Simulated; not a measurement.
## Zn₃CdTe₄: stable or not

The cell was found from a structure generator's guess, not taken from experiment.

Computed with DFT PBE, scalar-relativistic, plane waves, PAW. Cutoff 420 eV, Γ-centred 6×6×2 mesh (8-atom cell), Gaussian smearing of 0.02 eV, no spin polarisation.

```xyz
8
Lattice="4.4409 0.0000 0.0000 0.0000 4.4409 0.0000 0.0000 0.0000 12.6148" Properties=species:S:1:pos:R:3 pbc="T T T"
Zn    0.0000    0.0000    9.5819
Zn    2.2204    2.2204    0.0000
Zn    0.0000    0.0000    3.0328
Cd    2.2204    2.2204    6.3074
Te    2.2204    0.0000   11.0987
Te    0.0000    2.2204    1.5160
Te    2.2204    0.0000    4.5401
Te    0.0000    2.2204    8.0746
```

Energies over the elements count from the elements' standard structures at the same level, with no fitted energy shifts.

Q: These tests were run: energy against the elements; random kick, then relaxation without symmetry; phonons on a 2×2×1 q mesh. What do they show?

A:

```
                                         test                                                                                    result
                  energy against the elements                                                                            −0.458 eV/atom
random kick, then relaxation without symmetry                                                                                   returns
                    phonons on a 2×2×1 q mesh  no imaginary mode on the mesh, but the interpolation dips to 13i cm⁻¹ between its points
```

It fails none of these tests outright. Other phases of the system weren't compared here, so this isn't yet thermodynamic stability. Undecided within the accuracy: phonons on a 2×2×1 q mesh.

Spin–orbit coupling, which can matter for Te, is left out. The reference form of Te is held partly by dispersion forces, which this level lacks. The kick test ran on a coarse mesh. The run for the phonons used a 6×6×2 k mesh.

Wall time of the runs, where recorded: PBE single point (8 atoms), 3.9 s; PBE cell relaxation (8 atoms), 17 s; PBE phonon run, 17 min. They ran on 4 threads of Arm Neoverse V2. Launch command: `dft run input.yaml --threads 4 --pin off --max-ram 8192MiB --backend cpu --events-out ev --progress --plain --runs-dir out`. The times give a sense of scale, and aren't a controlled comparison. The hosts were shared, and the program was a development build.
